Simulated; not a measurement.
# Si on Cu(110): change of the work function

Wanted: Δφ(θ) for Si/Cu(110), starting from the hollow site.

Calculated with an electronic-structure code; plane-wave DFT, PBE, built-in PAW.

## (1) Starting point

The cell holds 4 atoms: 4 Cu. Cell: a = 3.610 Å, b = 2.553 Å, c = 21.829 Å, α = 90.0°, β = 90.0°, γ = 90.0°. Vacuum lies along c.

Coordinates:

```cif
data_structure
_symmetry_space_group_name_H-M 'P 1'
_symmetry_Int_Tables_number 1
_cell_length_a 3.6100
_cell_length_b 2.5527
_cell_length_c 21.8290
_cell_angle_alpha 90.000
_cell_angle_beta 90.000
_cell_angle_gamma 90.000
_cell_volume 201.16
loop_
_atom_site_label
_atom_site_type_symbol
_atom_site_fract_x
_atom_site_fract_y
_atom_site_fract_z
_atom_site_occupancy
Cu1 Cu 0.50000 0.50000 0.41230 1
Cu2 Cu 0.00000 0.00000 0.47077 1
Cu3 Cu 0.50000 0.50000 0.52923 1
Cu4 Cu 0.00000 0.00000 0.58770 1
```

## (2) The clean slab

The bare slab comes first, as the zero from which every change is counted. The two lowest layers are held at bulk places and the upper ones relax. The dipole correction removes the false field that a one-sided slab makes across the periodic vacuum, so each face gets a flat vacuum level of its own.

File input.yaml:

```yaml
crystal:
  lattice:
    - [3.61, 0.0, 0.0]
    - [0.0, 2.5526554801, 0.0]
    - [0.0, 0.0, 21.8289832201]
  atoms:
    - { symbol: Cu, position: [0.5, 0.5, 0.412295887] }
    - { symbol: Cu, position: [0.0, 0.0, 0.4707652957] }
    - { symbol: Cu, position: [0.5, 0.5, 0.5292347043] }
    - { symbol: Cu, position: [0.0, 0.0, 0.587704113] }
kpoints:
  mp_grid: { grid: [12, 12, 1] }
hamiltonian:
  xc: pbe
scf:
  occupations: { method: fermi_dirac, width: 0.1 }
  convergence: { dr2_threshold: 1.0e-08 }
efield:
  axis: 3
  dipole_correction: true
  ramp_position: 0.97
  ramp_width: 0.06
relax:
  f_tol: 0.02
  max_steps: 60
  constraints: [{ sites: [0, 1] }]
output:
  write_potential: true
  write_density: true
  volumetric_format: npy
```

The run is started by

```console
$ dft run input.yaml --threads 4 --pin off --max-ram 16384MiB --backend cpu --events-out ev --progress --plain --runs-dir out
```

Numbers of over 12 decimals in the logs are rounded to 6 here.

The program printed:

```text
Engine: dft, aarch64-unknown-linux-gnu
Pseudopotentials: kind: paw
Pseudopotential: Cu, paw, valence charge 19, recommended cutoff 420 eV (normal), Cu.paw
Functional definition: PBE
  parameter kappa = 0.804
  parameter beta = 0.066725
  exchange = pbe_x(kappa = kappa, mu = beta*pi^2/3)
  correlation = pbe_c(beta = beta)
Crystal: 4 atoms, lattice volume = 201.156 Å³
Basis set: ecut = 420 eV, 3941 PW (Γ), exchange–correlation on 50×36×300 points (8 copies of the dense FFT grid, shifted against one another)
Bands: 46, of which v1, the nominal top of the filled ones, is band 38 counted from 1 (37 counted from 0)
Symmetry: 4 space group operations
k-points: 49 of 144
Non-local potential: Cu, projectors of the file, l = 0: 3, l = 1: 2, l = 2: 3, l = 3: 1
PAW form: soft (Blöchl's): semilocal exchange-correlation on the pseudo side does not see the compensation charge
PAW one-centre angular grid: Cu, 590 points (default); XC on 64 Gauss nodes
Initial density: superposition of atomic densities (neutral atoms: chi_scale 0, normalization atom), corrected by the library's trained network
Initial wavefunctions: pseudopotential atomic-orbital guess
Functional: x = pbe(κ = 0.804, μ = 0.219515), c = pbe(β = 0.066725)
SCF iter   1: F=—  HF=-26498.839620 eV  |F-HF|=—  |Δ(HF+E_count)|=         —  Δρ=1.83e-3  dr2=3.89e-2  ethr=1.77e-3  p=0.000 e·Å  D=1.06e-13 V/Å  ΔV_dip=-0.00 eV  dr2_dipole=1.81e-9  V_vac-E_F(+/−)=4.30/4.30 eV  ⟨swp⟩=8.6  Hψ=10023  notcnv=0  defer=21
efield: sawtooth ramp at fractional position 0.9700 (set: `efield.ramp_position`, or a place that a band, a saddle search or an elastic batch's reference lends), width 0.0600; the density the first Hamiltonian is built on has a dipole p = 0.000 e·Å; the dipole correction subtracts the counter field D = 1.06e-13 V/Å, which shifts the + side's vacuum level by -0.00 eV against the − side's; the planar-averaged density in the ramp window peaks in size at 2.8e-6 e/Å³
preconditioner: auto → LDOS  [metal: Δε(μ)=0.026 eV  Ē_g=7.341 eV  σ=0.100 eV  W_gap=0.07  n_scr=38 (ndim 8)  ℏωp=17.4 eV  f_vac=0.693  D(μ)=1.55/eV (n_scr^D=8)  β→1.0]
SCF iter   2: F=—  HF=-26498.849870 eV  |F-HF|=—  |Δ(HF+E_count)|=   1.03e-2  Δρ=4.30e-3  dr2=2.76e-2  ethr=5.11e-5  p=0.000 e·Å  D=3.40e-5 V/Å  ΔV_dip=-0.00 eV  dr2_dipole=5.64e-8  V_vac-E_F(+/−)=4.39/4.39 eV  ⟨swp⟩=2.1  Hψ=4075  notcnv=0  defer=70
SCF iter   3: F=—  HF=-26498.844260 eV  |F-HF|=—  |Δ(HF+E_count)|=   5.61e-3  Δρ=8.28e-4  dr2=2.23e-3  ethr=3.63e-5  p=0.000 e·Å  D=1.32e-5 V/Å  ΔV_dip=-0.00 eV  dr2_dipole=4.16e-9  V_vac-E_F(+/−)=4.39/4.39 eV  ⟨swp⟩=2.1  Hψ=2910  notcnv=0  defer=70
SCF iter   4: F=—  HF=-26498.844465 eV  |F-HF|=—  |Δ(HF+E_count)|=   2.05e-4  Δρ=7.03e-4  dr2=8.80e-4  ethr=2.94e-6  p=0.000 e·Å  D=1.59e-5 V/Å  ΔV_dip=-0.00 eV  dr2_dipole=8.09e-10  V_vac-E_F(+/−)=4.38/4.38 eV  ⟨swp⟩=2.0  Hψ=3327  notcnv=0  defer=70
SCF iter   5: F=—  HF=-26498.844446 eV  |F-HF|=—  |Δ(HF+E_count)|=   1.91e-5  Δρ=3.29e-4  dr2=1.36e-4  ethr=1.16e-6  p=0.000 e·Å  D=8.78e-6 V/Å  ΔV_dip=-0.00 eV  dr2_dipole=4.02e-9  V_vac-E_F(+/−)=4.40/4.40 eV  ⟨swp⟩=2.0  Hψ=3374  notcnv=0  defer=70
SCF iter   6: F=—  HF=-26498.844437 eV  |F-HF|=—  |Δ(HF+E_count)|=   9.29e-6  Δρ=1.60e-4  dr2=3.83e-5  ethr=1.79e-7  p=0.000 e·Å  D=8.06e-6 V/Å  ΔV_dip=-0.00 eV  dr2_dipole=3.90e-10  V_vac-E_F(+/−)=4.40/4.40 eV  ⟨swp⟩=2.0  Hψ=3190  notcnv=0  defer=70
SCF iter   7: F=—  HF=-26498.844451 eV  |F-HF|=—  |Δ(HF+E_count)|=   1.37e-5  Δρ=3.90e-5  dr2=3.52e-6  ethr=5.04e-8  p=0.000 e·Å  D=5.05e-6 V/Å  ΔV_dip=-0.00 eV  dr2_dipole=8.10e-10  V_vac-E_F(+/−)=4.40/4.40 eV  ⟨swp⟩=2.0  Hψ=3148  notcnv=0  defer=70
SCF iter   8: F=—  HF=-26498.844410 eV  |F-HF|=—  |Δ(HF+E_count)|=   4.11e-5  Δρ=2.98e-5  dr2=1.11e-6  ethr=4.63e-9  p=0.000 e·Å  D=4.46e-6 V/Å  ΔV_dip=-0.00 eV  dr2_dipole=1.52e-9  V_vac-E_F(+/−)=4.41/4.41 eV  ⟨swp⟩=2.1  Hψ=3322  notcnv=0  defer=70
SCF iter   9: F=—  HF=-26498.844409 eV  |F-HF|=—  |Δ(HF+E_count)|=   5.06e-7  Δρ=6.35e-6  dr2=4.66e-8  ethr=1.46e-9  p=0.000 e·Å  D=3.61e-8 V/Å  ΔV_dip=-0.00 eV  dr2_dipole=3.83e-10  V_vac-E_F(+/−)=4.41/4.41 eV  ⟨swp⟩=2.0  Hψ=3183  notcnv=0  defer=70
SCF iter  10: F=—  HF=-26498.844410 eV  |F-HF|=—  |Δ(HF+E_count)|=   6.09e-7  Δρ=7.32e-6  dr2=7.28e-8  ethr=1.32e-11  p=0.000 e·Å  D=1.52e-6 V/Å  ΔV_dip=-0.00 eV  dr2_dipole=1.45e-10  V_vac-E_F(+/−)=4.41/4.41 eV  ⟨swp⟩=9.8  Hψ=15612  notcnv=0
SCF iter  11: F=—  HF=-26498.844410 eV  |F-HF|=—  |Δ(HF+E_count)|=   3.21e-8  Δρ=4.38e-6  dr2=2.56e-8  ethr=6.13e-11  p=-0.000 e·Å  D=-3.92e-7 V/Å  ΔV_dip=0.00 eV  dr2_dipole=9.38e-11  V_vac-E_F(+/−)=4.41/4.41 eV  ⟨swp⟩=2.0  Hψ=3419  notcnv=0  defer=61
SCF iter  12: F=-26498.844410 eV  HF=-26498.844410 eV  |F-HF|=4.57e-9  |Δ(HF+E_count)|=   3.61e-8  Δρ=7.69e-7  dr2=8.91e-10  ethr=1.32e-11  p=0.000 e·Å  D=9.59e-8 V/Å  ΔV_dip=-0.00 eV  dr2_dipole=1.50e-12  V_vac-E_F(+/−)=4.41/4.41 eV  ⟨swp⟩=8.8  Hψ=13776  notcnv=0
SCF 1 converged in 12 iterations: F = -26498.844410 eV  dr2 = 8.91e-10
  greatest PAW one-centre occupation: 1.000 electrons in one spin orbital (limit 2), on the Cu atom at site 0 (counted from 0), in its partial waves of l = 0
relax step   1: F+E_penalty+E_count = -26498.84440968 eV  Δ(F+E_penalty+E_count) = +0.000e0 eV  max|allowed force component| = 4.337e-1 eV/Å  Δτ_max = 0.0000 Å  (12 SCF iters, accepted)
Initial density: handed on by an earlier stage of this run
Initial wavefunctions: those handed on with the density
iter 1 solved again at ethr=2.74e-6 eV; its pass at ethr=3.10e-3 eV (dr2=2.08e-3 eV) is discarded
SCF iter   1: F=—  HF=-26498.856507 eV  |F-HF|=—  |Δ(HF+E_count)|=         —  Δρ=1.47e-3  dr2=2.03e-3  ethr=2.74e-6  p=0.000 e·Å  D=2.87e-7 V/Å  ΔV_dip=-0.00 eV  dr2_dipole=7.89e-6  V_vac-E_F(+/−)=4.41/4.41 eV  ⟨swp⟩=2.4  Hψ=7328  notcnv=0  defer=69
efield: sawtooth ramp at fractional position 0.9700 (set: `efield.ramp_position`, or a place that a band, a saddle search or an elastic batch's reference lends), width 0.0600; the density the first Hamiltonian is built on has a dipole p = 0.000 e·Å; the dipole correction subtracts the counter field D = 2.87e-7 V/Å, which shifts the + side's vacuum level by -0.00 eV against the − side's; the planar-averaged density in the ramp window peaks in size at 3.4e-6 e/Å³
preconditioner: auto → LDOS  [metal: Δε(μ)=0.060 eV  Ē_g=7.457 eV  σ=0.100 eV  W_gap=0.15  n_scr=38 (ndim 8)  ℏωp=17.4 eV  f_vac=0.692  D(μ)=1.63/eV (n_scr^D=8)  β→1.0]
[...]
SCF iter   6: F=—  HF=-26498.855709 eV  |F-HF|=—  |Δ(HF+E_count)|=   6.74e-7  Δρ=1.18e-5  dr2=4.45e-7  ethr=1.14e-8  p=-0.000 e·Å  D=-4.32e-5 V/Å  ΔV_dip=0.00 eV  dr2_dipole=9.52e-8  V_vac-E_F(+/−)=4.42/4.41 eV  ⟨swp⟩=2.0  Hψ=3175  notcnv=0  defer=69
SCF iter   7: F=—  HF=-26498.855710 eV  |F-HF|=—  |Δ(HF+E_count)|=   8.10e-7  Δρ=1.42e-5  dr2=2.37e-7  ethr=5.86e-10  p=-0.000 e·Å  D=-2.57e-5 V/Å  ΔV_dip=0.00 eV  dr2_dipole=4.48e-10  V_vac-E_F(+/−)=4.41/4.41 eV  ⟨swp⟩=3.6  Hψ=4531  notcnv=0  defer=69
SCF iter   8: F=—  HF=-26498.855710 eV  |F-HF|=—  |Δ(HF+E_count)|=   6.54e-8  Δρ=3.90e-6  dr2=2.56e-8  ethr=3.11e-10  p=-0.000 e·Å  D=-1.95e-5 V/Å  ΔV_dip=0.00 eV  dr2_dipole=2.48e-11  V_vac-E_F(+/−)=4.41/4.41 eV  ⟨swp⟩=2.0  Hψ=3159  notcnv=0  defer=69
SCF iter   9: F=-26498.855710 eV  HF=-26498.855710 eV  |F-HF|=7.00e-9  |Δ(HF+E_count)|=   5.23e-8  Δρ=1.91e-6  dr2=7.75e-9  ethr=1.32e-11  p=-0.000 e·Å  D=-1.52e-5 V/Å  ΔV_dip=0.00 eV  dr2_dipole=1.50e-10  V_vac-E_F(+/−)=4.41/4.41 eV  ⟨swp⟩=9.0  Hψ=14755  notcnv=0
SCF 2 converged in 9 iterations: F = -26498.855710 eV  dr2 = 7.75e-9
relax step   2: F+E_penalty+E_count = -26498.85571010 eV  Δ(F+E_penalty+E_count) = -1.130e-2 eV  max|allowed force component| = 3.031e-1 eV/Å  Δτ_max = 0.0205 Å  (9 SCF iters, accepted)
SCF iter   1: F=—  HF=-26498.870325 eV  |F-HF|=—  |Δ(HF+E_count)|=         —  Δρ=3.28e-3  dr2=1.04e-2  ethr=1.38e-4  p=-0.000 e·Å  D=-1.53e-5 V/Å  ΔV_dip=0.00 eV  dr2_dipole=6.45e-5  V_vac-E_F(+/−)=4.42/4.42 eV  ⟨swp⟩=4.6  Hψ=5913  notcnv=0  defer=69
efield: sawtooth ramp at fractional position 0.9700 (set: `efield.ramp_position`, or a place that a band, a saddle search or an elastic batch's reference lends), width 0.0600; the density the first Hamiltonian is built on has a dipole p = -0.000 e·Å; the dipole correction subtracts the counter field D = -1.53e-5 V/Å, which shifts the + side's vacuum level by +0.00 eV against the − side's; the planar-averaged density in the ramp window peaks in size at 5.0e-6 e/Å³
preconditioner: auto → LDOS  [metal: Δε(μ)=0.062 eV  Ē_g=7.466 eV  σ=0.100 eV  W_gap=0.15  n_scr=38 (ndim 8)  ℏωp=17.4 eV  f_vac=0.693  D(μ)=1.60/eV (n_scr^D=8)  β→1.0]
SCF iter   2: F=—  HF=-26498.867857 eV  |F-HF|=—  |Δ(HF+E_count)|=   2.47e-3  Δρ=2.53e-3  dr2=9.92e-3  ethr=1.36e-5  p=-0.001 e·Å  D=-6.25e-4 V/Å  ΔV_dip=0.01 eV  dr2_dipole=2.97e-4  V_vac-E_F(+/−)=4.46/4.44 eV  ⟨swp⟩=2.0  Hψ=4766  notcnv=0  defer=67
SCF iter   3: F=—  HF=-26498.868105 eV  |F-HF|=—  |Δ(HF+E_count)|=   2.49e-4  Δρ=2.95e-3  dr2=1.06e-2  ethr=1.31e-5  p=0.001 e·Å  D=4.83e-4 V/Å  ΔV_dip=-0.01 eV  dr2_dipole=3.94e-5  V_vac-E_F(+/−)=4.42/4.43 eV  ⟨swp⟩=2.0  Hψ=4201  notcnv=0  defer=67
SCF iter   4: F=—  HF=-26498.866901 eV  |F-HF|=—  |Δ(HF+E_count)|=   1.20e-3  Δρ=1.88e-3  dr2=4.37e-3  ethr=1.31e-5  p=0.000 e·Å  D=2.41e-4 V/Å  ΔV_dip=-0.01 eV  dr2_dipole=1.68e-5  V_vac-E_F(+/−)=4.42/4.43 eV  ⟨swp⟩=1.0  Hψ=2189  notcnv=0  defer=67
SCF iter   5: F=—  HF=-26498.866139 eV  |F-HF|=—  |Δ(HF+E_count)|=   7.61e-4  Δρ=4.79e-4  dr2=2.67e-4  ethr=5.75e-6  p=-0.000 e·Å  D=-1.94e-4 V/Å  ΔV_dip=0.00 eV  dr2_dipole=4.24e-7  V_vac-E_F(+/−)=4.43/4.43 eV  ⟨swp⟩=2.0  Hψ=3232  notcnv=0  defer=67
SCF iter   6: F=—  HF=-26498.866075 eV  |F-HF|=—  |Δ(HF+E_count)|=   6.42e-5  Δρ=6.53e-5  dr2=7.23e-6  ethr=3.51e-7  p=-0.000 e·Å  D=-2.68e-4 V/Å  ΔV_dip=0.01 eV  dr2_dipole=2.93e-7  V_vac-E_F(+/−)=4.43/4.43 eV  ⟨swp⟩=2.0  Hψ=3246  notcnv=0  defer=67
SCF iter   7: F=—  HF=-26498.866019 eV  |F-HF|=—  |Δ(HF+E_count)|=   5.56e-5  Δρ=3.49e-5  dr2=2.80e-6  ethr=9.52e-9  p=-0.000 e·Å  D=-3.00e-4 V/Å  ΔV_dip=0.01 eV  dr2_dipole=3.05e-7  V_vac-E_F(+/−)=4.43/4.43 eV  ⟨swp⟩=2.0  Hψ=3994  notcnv=0  defer=67
SCF iter   8: F=—  HF=-26498.866020 eV  |F-HF|=—  |Δ(HF+E_count)|=   3.36e-7  Δρ=3.28e-5  dr2=1.56e-6  ethr=3.69e-9  p=-0.000 e·Å  D=-3.00e-4 V/Å  ΔV_dip=0.01 eV  dr2_dipole=7.27e-8  V_vac-E_F(+/−)=4.43/4.43 eV  ⟨swp⟩=2.0  Hψ=3106  notcnv=0  defer=67
SCF iter   9: F=—  HF=-26498.866020 eV  |F-HF|=—  |Δ(HF+E_count)|=   3.69e-8  Δρ=5.54e-6  dr2=1.37e-7  ethr=2.06e-9  p=-0.000 e·Å  D=-3.03e-4 V/Å  ΔV_dip=0.01 eV  dr2_dipole=2.28e-8  V_vac-E_F(+/−)=4.43/4.43 eV  ⟨swp⟩=2.0  Hψ=3035  notcnv=0  defer=67
SCF iter  10: F=-26498.866020 eV  HF=-26498.866020 eV  |F-HF|=6.27e-8  |Δ(HF+E_count)|=   1.36e-7  Δρ=1.68e-6  dr2=5.92e-9  ethr=1.32e-11  p=-0.000 e·Å  D=-3.04e-4 V/Å  ΔV_dip=0.01 eV  dr2_dipole=2.60e-10  V_vac-E_F(+/−)=4.43/4.43 eV  ⟨swp⟩=7.9  Hψ=15803  notcnv=0
SCF 3 converged in 10 iterations: F = -26498.866020 eV  dr2 = 5.92e-9
relax step   3: F+E_penalty+E_count = -26498.86601991 eV  Δ(F+E_penalty+E_count) = -1.031e-2 eV  max|allowed force component| = 6.178e-3 eV/Å  Δτ_max = 0.0556 Å  (10 SCF iters, accepted)
NSCF: frozen V_eff on 49 k-points
the search or the solves at the SCF's close seem to have found levels that the self-consistency loop had missed (the run counts 1). By its estimate they hold under 1e-12 electrons; where the run keeps them, the occupations were computed again with them
WARN: The input density's exchange-correlation potential varies sharply where the density is thin. Do not read a vacuum level from v_tot or v_xc, or from such a field of the output density. On a cell that repeats whose density bears no net charge and no dipole along the vacuum's axis use v_es (v_loc + v_h of the components); under efield.dipole_correction with no amplitude use v_es + v_field, which holds any external [...]
SCF converged after 10 iterations
Free energy (F): -26498.866020 eV
Harris-Foulkes:  -26498.866020 eV  (|F-HF|=6.27e-8)
Internal energy: -26498.813342 eV  (E = F + TS)
E sigma→0 (E₀):  -26498.839681 eV
Entropy (-TS):   -0.052678 eV (-13.170 meV/atom)
Fermi energy:    0.599702 eV
Dipole field:    D = -0.000325 V/Å  (p = -0.000362 e·Å, saw-weighted, corrected)
Work function:   Φ+ = 4.4340 eV   Φ− = 4.4269 eV
Levels:          The Fermi level and band energies are counted from a zero that moves with the ramp; work functions are not
--- Per-component energies (eV) ---
  E_band       = -2645.086871
  E_kinetic    = 1197.356169
  E_local      = -139158.538289  (includes V_loc(G=0)·N_el)
  E_nonlocal   = 1570.109886
  E_hartree    = 68014.072616
  E_xc         = -353.452587
  E_vxc        = -455.672866  (∫ρ·V_xc dr)
  E_paw        = -6661.783575  (= ΣΔE_a)
  E_vpaw       = -1826.478682  (= ΣTr[D̂ρ^β])
  E_aug_tail   = 0.001113  (compensation charges beyond the density's cutoff)
  E_efield     = 0.000000  (sawtooth field / dipole correction)
  E_vefield    = 0.000260  (∫n·V_field dr)
  E_ewald      = 48893.421326
  E_smearing   = -0.052678  (= −TS)
  E_closure    = 0.000000  (closes the sum)
  Σ components = -26498.866020   (vs F -26498.866020, Δ=0.00e0)
--- Forces (eV/Å), atoms counted from 1 ---
  atom   1  Cu     0.00000000     0.00000000     0.39489467
  atom   2  Cu     0.00000000     0.00000000    -0.39547061
  atom   3  Cu     0.00000000     0.00000000     0.00617840
  atom   4  Cu     0.00000000     0.00000000    -0.00556464
  max |Σ_I F_I| component: 3.78e-5 eV/Å
--- Band table (eV; the first three rows and the last of 49) ---
  k-point 0: bands = [... 34 lower, -1.1118, -0.9747, -0.9585, -0.7847, -0.0266, 2.7061, 3.7012, 4.5938, ... 4 higher]
  k-point 1: bands = [... 34 lower, -1.0342, -1.0075, -0.8924, -0.8681, 0.1231, 2.8767, 4.0118, 4.7516, ... 4 higher]
  k-point 2: bands = [... 34 lower, -1.0976, -1.0026, -0.9500, -0.8175, 0.5503, 3.3665, 4.8493, 5.2218, ... 4 higher]
  k-point 48: bands = [... 34 lower, -0.8274, -0.7855, 1.2466, 1.2826, 4.3491, 4.4451, 4.8089, 4.8495, ... 4 higher]
--- Relaxed structure (3 steps of the walk, 3 accepted, 0 SCFs on fresh bases) ---
  F+E_penalty+E_count = -26498.86601991 eV   max|allowed force component| = 6.178e-3 eV/Å
  atoms:
    - { symbol: Cu, position: [0.5, 0.5, 0.412296] }
    - { symbol: Cu, position: [0.0, 0.0, 0.4707652957] }
    - { symbol: Cu, position: [0.5, 0.5, 0.532718] }
    - { symbol: Cu, position: [0.0, 0.0, 0.586149] }
```

The job ended after 37 s (4 threads of Arm Neoverse V1, shared host; peak memory 0.68 GiB).

Step by step:

```csv
step,energy less that of the first step (eV),largest force component (eV/Å)
1,0.0000,0.4337
2,-0.0113,0.3031
3,-0.0216,0.0062
```

The run keeps the 4 symmetry operations that it works with, so distortions that break them were not tested.

The atoms that moved most (Å):

| atom | dx | dy | dz | length |
| --- | --- | --- | --- | --- |
| Cu3 | 0.000 | 0.000 | 0.076 | 0.076 |
| Cu4 | 0.000 | 0.000 | -0.034 | 0.034 |

Final coordinates:

```xyz
4
Lattice="3.6100 0.0000 0.0000 0.0000 2.5527 0.0000 0.0000 0.0000 21.8290" Properties=species:S:1:pos:R:3
Cu    1.8050    1.2763    9.0000
Cu    0.0000    0.0000   10.2763
Cu    1.8050    1.2763   11.6287
Cu    0.0000    0.0000   12.7950
```

Numbers from this step:

```yaml
energy_at_zero_smearing: -26498.8397 eV
work_function_upper_face: 4.434 eV
dipole_along_the_normal: -3.62e-4 e·Å
```

Running mean over 1.276 Å of the planar mean; the ramp of the sawtooth is left out. Table of electron's electrostatic potential energy less the Fermi level by z:

| z (Å) | electron's electrostatic potential energy less the Fermi level (eV) |
| --- | --- |
| 3.0 | 4.43 |
| 3.5 | 4.43 |
| 4.0 | 4.43 |
| 4.5 | 4.43 |
| 5.0 | 4.43 |
| 5.5 | 4.42 |
| 6.0 | 4.40 |
| 6.5 | 4.35 |
| 7.0 | 4.17 |
| 7.5 | 3.53 |
| 8.0 | 0.975 |
| 8.5 | -3.83 |
| 9.0 | -7.52 |
| 9.5 | -8.51 |
| 10.0 | -8.65 |
| 10.5 | -8.34 |
| 11.0 | -8.19 |
| 11.5 | -8.78 |
| 12.0 | -9.65 |
| 12.5 | -9.29 |
| 13.0 | -6.67 |
| 13.5 | -1.85 |
| 14.0 | 2.39 |
| 14.5 | 3.90 |
| 15.0 | 4.28 |
| 15.5 | 4.39 |
| 16.0 | 4.42 |
| 16.5 | 4.43 |
| 17.0 | 4.43 |
| 17.5 | 4.43 |
| 18.0 | 4.43 |
| 18.5 | 4.43 |

The relaxation took 3 steps and lowered the energy by 0.022 eV; the largest force on the free atoms ends at 0.0062 eV/Å.

The work function of the upper face is 4.43 eV.

[end of part 1 of 4]

[Logs are printed without paths, hosts, clocks, repeated set-up lines and the standing remarks that a program may print on its own settings, such as how far it seeks lower states.]

[Hosts, paths, dates, database ids (printed as entryN), source tags and the programs' standing remarks are cut or masked in the printed files.]

[Maps of the electrostatic potential energy from the program leave out the sawtooth potential of an applied field or a dipole correction, so their vacuum need not be flat; planar profiles and work functions include it.]
